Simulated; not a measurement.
GeSe (rocksalt) was put through the program (plane waves). The cell was relaxed with r2SCAN and then strained (biaxial +1.13 % in x and y, z held), with the atoms relaxed again with r2SCAN; k points keep the names of the unstrained zone.

Structure:
```
Ge Se
1.0
     0.00000    2.84265    2.81089
     2.84265    0.00000    2.81089
     2.84265    2.84265    0.00000
Ge Se
1 1
Cartesian
  0.0000 0.0000 0.0000
  2.8427 2.8427 2.8109
```

Main lines of the log:
```
scf.n_extra_bands = 4 over 15 filled bands (N_el = 30.0): the run solves 19 bands
Crystal: 2 atoms, lattice volume = 45.428 Å³
Basis set: ecut = 500 eV, 1163 PW (Γ)
Symmetry: 16 space group operations
Space group: I4/mmm (ITA 139)
k-points: 59 of 512
preconditioner: auto → none  [σ=0.020 eV  ℏωp=17.4 eV]
Free energy (F): -9781.298425 eV
Internal energy: -9781.298153 eV  (E = F + TS)
E sigma→0 (E₀):  -9781.298289 eV
Entropy (-TS):   -0.000272 eV (-0.136 meV/atom)
Fermi energy:    9.401995 eV
--- Per-component energies (eV) ---
  E_band       = -537.013627
  E_kinetic    = 226.502139
  E_local      = -4587.940938
  E_nonlocal   = -180.761610
  E_hartree    = 2138.097591
  E_xc         = -166.591137
  E_vxc        = -172.710621
  E_paw        = -3953.055209
  E_vpaw       = -107.412619
  E_vtau       = 9.116381
  E_ewald      = -3254.698258
  E_core_change = -2.850536
  E_smearing   = -0.000272
--- Forces (eV/Å), atoms counted from 1 ---
  atom   1  Ge      0.00000      0.00000      0.00000
  atom   2  Se      0.00000      0.00000      0.00000
--- Stress (GPa, compression-positive) ---
       -1.867909       0.000000       0.000000
        0.000000      -1.867909       0.000000
        0.000000       0.000000      -0.151756
  P = ⅓ Tr σ = -1.2959 GPa (-12.959 kbar)
--- Band table (eV; the first three rows and the last of 59) ---
  k-point 0: bands = […, -16.7084, -6.2129, 3.5553, 6.6011, 6.7444, 6.7444, 13.2800, 13.2800, 13.6020, 15.6299]
  k-point 1: bands = […, -16.7079, -6.0568, 2.7663, 6.6692, 6.7524, 7.2437, 12.4939, 12.5342, 12.8060, 15.6739]
  k-point 2: bands = […, -16.7064, -5.6210, 1.3022, 6.7583, 6.7997, 8.0578, 11.2106, 11.2533, 11.4869, 16.2086]
  k-point 58: bands = […, -16.7017, -4.3731, 1.5522, 2.6711, 4.8444, 4.8444, 12.4407, 14.9233, 14.9233, 16.4888]
```

The file bands.tsv (bands near the Fermi energy, numbered from 0, rounded):
```tsv
# k_distance	band_10	band_11	band_12	band_13	band_14	band_15	band_16	band_17	band_18
# fermi_ev = 9.401995
# [0, 0, 0] at k_distance = 0.000000
# [0.5, 0, 0.5] at k_distance = 1.105162
# [0.625, 0.25, 0.625] at k_distance = 1.498110
# [0.375, 0.375, 0.75] at k_distance = 2.176161
# [0.5, 0.5, 0.5] at k_distance = 2.858039
# [0.5, 0.25, 0.75] at k_distance = 3.643935
# levels_relative_to = fermi_ev
0.000	-15.615	-5.847	-2.801	-2.658	-2.658	3.878	3.878	4.200	6.228
1.105	-13.842	-7.772	-6.703	-4.602	-4.450	3.076	5.418	5.753	6.871
1.498	-13.783	-8.911	-6.229	-3.969	-3.311	3.335	3.655	5.477	6.138
2.176	-13.749	-8.898	-6.268	-4.008	-3.394	3.379	3.579	5.402	6.366
2.858	-14.132	-10.011	-2.436	-2.411	-0.034	0.034	0.445	0.501	9.754
3.644	-13.709	-8.819	-5.858	-5.825	-1.287	0.967	5.556	5.704	7.317
```
In order the rows are Γ, X, U, K, L, W.

Task: Which of these blocks stood in the input: relax, gw, phonons, dielectric, magnetization (spin_orbit)?

Result: None of them. A single point prints forces and stress when the output block asks for them.

Task: Which k mesh was typed?

Result: 8×8×8, Γ-centred.

Task: How were the bands filled?

Result: With smearing of width σ = 0.02 eV (Fermi-Dirac in this run).

Task: Which functional?

Result: r2SCAN. The term E_vtau belongs to a meta-GGA, which reads the kinetic-energy density. Close relatives of this functional can't be ruled out from these lines alone.

The r2SCAN gap is direct at L: 0.07 eV. (This is within a few times the smearing of 0.02 eV, so the filling near the edges can be smeared.)

Run as `dft run input.yaml --threads 4 --pin off --max-ram 3686MiB --backend cpu --events-out ev --progress --plain --runs-dir out`.

Simulation only: spin-unpolarised, and no claim that this is the phase found in nature.

The runs are scalar-relativistic, without spin-orbit coupling.

Gaps or overlaps of about a tenth of an eV are at the limit of these meshes: between the points read a gap can be smaller or closed.

The r2SCAN single point behind this (2 atoms in its input) took 2.7 s on 4 threads (processor not recorded). The program was a development build.
